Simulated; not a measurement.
Computed with an electronic-structure code, not measured. Plane-wave DFT: an element X is put into a periodic supercell of the crystal below and the atoms relax. X is one of the candidates, and is told by the neutral defect's formation energy over the elements (uncorrected), its moments where the run had spin, and its relaxed neighbours, eight at most.

```
cell
1.0
     3.5860    0.0000    0.0000
     0.0000    3.5860    0.0000
     0.0000    0.0000    3.5860
Yb Zn
1 1
Direct
  0.0000 0.0000 0.0000
  0.5000 0.5000 0.5000
```

host atoms in supercell: 32
functional: PBE
wave cutoff: 420 eV
k mesh: 3, 3, 3
k shift: 0, 0, 0 mesh steps
gaussian smearing: 0.05 eV
start displacement: 0 angstrom
electrons started on: no chosen atoms
candidate elements: Ca, Sr, Y, Ba, La, Eu
found formation energy: 2.039 eV
found largest move from host sites: 0.181 angstrom

```
supercell vector  supercell times a (host cell vectors)  supercell times b (host cell vectors)  supercell times c (host cell vectors)
               A                                      0                                     -2                                     -2
               B                                      2                                      0                                     -2
               C                                      2                                     -2                                      0
```

| change element | change kind | change place a (host cell vectors) | change place b (host cell vectors) | change place c (host cell vectors) |
| --- | --- | --- | --- | --- |
| X | on Zn | 0.5 | -0.5 | -0.5 |

| found neighbour element | found neighbour distance (angstrom) |
| --- | --- |
| Yb | 3.287 |
| Yb | 3.287 |
| Yb | 3.287 |
| Yb | 3.287 |
| Yb | 3.287 |
| Yb | 3.287 |
| Yb | 3.287 |
| Yb | 3.287 |

Which element is X?

La.

Caveats: 4f shell without a U, which puts 4f levels too near the Fermi level; the atoms kept the symmetry of the start, so a distorted state could lie lower; the supercell is small.

Wall time of the runs: PBE cell relaxation (2 atoms), 2.6 s; PBE single point (32 atoms), 17 s; PBE relaxation (32 atoms), 1.9 min. They ran on 8 threads of Arm Neoverse V1. Launch command: `dft run input.yaml --threads 8 --pin off --max-ram 14336MiB --backend cpu --events-out ev --progress --plain --runs-dir out`. The times give a sense of scale, and aren't a controlled comparison. The machines were shared, so the times are rough. The program was a development build.
